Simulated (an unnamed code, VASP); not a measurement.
## Fe in VASP and in the unnamed code

The input INCAR:

```
PREC     = Accurate       # precision mode
ENCUT    = 520            # plane-wave cutoff, eV
EDIFF    = 1E-6           # SCF threshold, eV
ISMEAR   = -1             # smearing method
SIGMA    = 0.1            # smearing width, eV
LREAL    = F              # projectors in reciprocal space
LASPH    = T              # aspherical terms in the spheres
NELM     = 60             # most SCF steps
ALGO     = Normal         # electronic algorithm
ISIF     = 2              # what is computed and relaxed
LWAVE    = F              # write WAVECAR
LCHARG   = F              # write CHGCAR
GGA      = PE             # functional
NBANDS   = 10             # bands
```

KPOINTS

```
regular mesh
0
Gamma
  21 21 21
```

File POSCAR:

```
Fe
1.0
   -1.2143512485      1.2143512485      1.2143512485
    1.2143512485     -1.2143512485      1.2143512485
    1.2143512485      1.2143512485     -1.2143512485
Fe
1
Direct
    0.0000000000      0.0000000000      0.0000000000
```

Input for the unnamed code:

```yaml
crystal:
  lattice:
    - [-1.2143512485, 1.2143512485, 1.2143512485]
    - [1.2143512485, -1.2143512485, 1.2143512485]
    - [1.2143512485, 1.2143512485, -1.2143512485]
  atoms:
    - { symbol: Fe, position: [0.0, 0.0, 0.0] }
kpoints:
  mp_grid: { grid: [21, 21, 21] }
scf:
  occupations: { method: fermi_dirac, width: 0.1 }
hamiltonian:
  xc: pbe
  pseudopotentials: { kind: all_electron, lapw: { basis_error: 0.001 } }
output:
  forces: true
  stress: true
  eigenvalues: true
  populations: true
```

Change from the starting cell: volume scaled by 0.68, LAPW.

Alike in both runs: task single point; functional PBE; k mesh 21 × 21 × 21; occupations fermi-dirac, width 0.1 eV; no spin polarisation.

|  | VASP | unnamed code |
| --- | --- | --- |
| version | VASP 6.6.1 | unnamed code |
| potentials or method | VASP PAW PBE potentials, release 64 (Fe) | all-electron LAPW, scalar-relativistic |
| plane-wave cutoff (eV) | 520 | see its input |

```csv
,VASP,unnamed code,unnamed code less VASP
pressure (GPa),243.1,243.1,-0.02
```

The unnamed code ran all-electron here, so the differences hold the error of VASP's frozen core and of both bases.

Caveats: the cell as given lies far from equilibrium; so large a pressure means that the cell lies far from this level's equilibrium, or that cutoff or potentials fall short (VASP); the run has no spin polarisation. Spin polarisation is off, so any magnetic state and its effect on volume and gap are missing.

How long it took:

|  | VASP | unnamed code |
| --- | --- | --- |
| wall time | not given | 15 s |
| run on | 1 core | 1 thread |
| processor | AMD EPYC 7R43 (Zen 3) | Arm Neoverse V2 |
| launch command | `mpirun -np 1 vasp_std > vasp.out` | `dft run input.yaml --threads 1 --pin off --max-ram 2048MiB --backend cpu --events-out ev --progress --plain --runs-dir out` |

Each run was timed once on a shared host, so it is rough. A time includes anything else that the run computed. The unnamed code was a development build. These times show the scale of the cost.
